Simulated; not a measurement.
An added Cl started as a split pair with a Cl atom in rocksalt RbCl, 65 atoms, charge +1

All numbers come from an electronic-structure code (PAW, plane waves, no spin–orbit coupling) at the single k point (¼, ¼, ¼) without its symmetry partners. The atoms were relaxed with PBEsol in a fixed cell; other functionals are single points on those atoms unless said otherwise. The valence top and gap of the host come from the perfect supercell at Γ, which can miss a band edge that doesn't fold there, PBEsol gap 4.89 eV, HSE06 gap 6.35 eV. The charge correction uses an assumed dielectric constant of 4.9.

Cell: a = 13.093 Å, b = 13.093 Å, c = 13.093 Å, α = 90.00°, β = 90.00°, γ = 90.00°.

Nearest atoms after relaxation, from the placed atom (for vacancies from the middle of the vacant sites): Cl at 2.27 Å, Cl at 2.27 Å, Rb at 3.01 Å, Rb at 3.01 Å.

Chemical potentials μ are those of reference phases of the elements at zero temperature by the same functional (the usual solids, diamond for C, grey Sn, and the molecules H2, N2, O2, F2, Cl2, Br2 and S8).

| functional | E(defect) − E(host) − Σ nμ + q·E_VBM (eV) | monopole (eV) | alignment (eV) | formation energy at E_F = VBM (eV) | moment (μB) | wall time, shared host |
| --- | --- | --- | --- | --- | --- | --- |
| PBEsol | -0.53 | 0.32 | -0.05 | -0.26 | 0 (no spin) | 29 s on NVIDIA GB300 (relaxation) |

Question: Estimate the formation energy and moment that HSE06 gives on these atoms.

Answer: -0.45 eV at E_F = VBM (-0.72 eV before the monopole term 0.32 eV and the alignment -0.05 eV), moment 0 (no spin).

Question: How does the monopole term follow by hand for this cubic cell?

Answer: q²·α·e²/(4πε₀)/(2εL) with the Madelung constant α = 2.837 and e²/4πε₀ = 14.40 eV·Å: 1 × 2.837 × 14.40 / (2 × 4.9 × 13.093) = 0.32 eV.

HSE06 one-electron levels near the gap (the ten most localised at most), from the host's valence top, not corrected for the charge's images:

```csv
level (eV),spin,filling,atoms sharing it,element of the atom with most weight
0.09,both,2.00,13.7,Cl
0.09,both,2.00,19.7,spread
0.10,both,2.00,10.6,Cl
0.11,both,2.00,19.0,Cl
0.12,both,2.00,18.1,Cl
0.12,both,2.00,19.7,spread
0.13,both,2.00,17.7,Cl
0.16,both,2.00,17.8,Cl
0.17,both,2.00,20.1,spread
3.55,both,0.00,3.2,Cl
```

All elements are taken at their own reference at once; growth conditions shift these energies, within the limits that competing phases set.

One k point and a cell of this size can leave errors of several tenths of an eV in such numbers.
